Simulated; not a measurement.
The numbers come from plane-wave PAW DFT: PBE, no spin polarisation, 420 eV, 8×8×9 Γ-centred k points, fermi-dirac occupations (width 0.1 eV). Nothing was relaxed.

Computed maps in the lattice plane spanned by a (left to right, 5.09 Å, 15 points from zero) and b (bottom to top, 5.09 Å, 15 points from zero), 60° apart, at height 0.500 along c. The fields are smooth PAW ones with compensation charges, not the true ones near nuclei.

Valence density. Digits on a logarithmic scale: 0 up to 0.03 e/Å³, each further digit a factor of 1.6, 9 from 1.3 e/Å³ up:
```
333344566654433
333344577775443
333344679997644
444444579999754
444444579999975
555655567999976
567777656799976
567999765677776
567999976555655
457999997544444
445799997544444
344679997644333
334457777544333
333445666544333
333344555544333
```

ELF. Ten even steps from '0' (0.00) to '9' (0.53):
```
112468877788642
323479866668974
544569864246896
667668862002688
789987864000468
788888776200267
776666777642467
776424677766667
776200267788888
786400046878998
688620026886676
569864246896544
347986666897432
124688777886421
113567777776531
```

Problem. The cell is LaSb$_{2}$. Which atoms lie within 0.2 Å of this plane, and where (fractions of a and b)?

Solution. Sb at (0.33, 0.33), Sb at (0.67, 0.67). The whole cell:
```
La Sb
1.0
     2.54694    4.41143    0.00000
    -2.54694    4.41143    0.00000
     0.00000    0.00000    3.73976
La Sb
1 2
Direct
  0.00000 0.00000 0.00000
  0.33330 0.33340 0.50000
  0.66660 0.66670 0.50000
```

Origin: a known structure type with other elements, at an estimated volume, so it need not be a known compound. Caveats: f levels without a U or exact exchange are poorly placed.

Time and hardware: the run behind this (3 atoms in its input) took 19 s (wall time) on one thread (processor not recorded). The program was a development build.
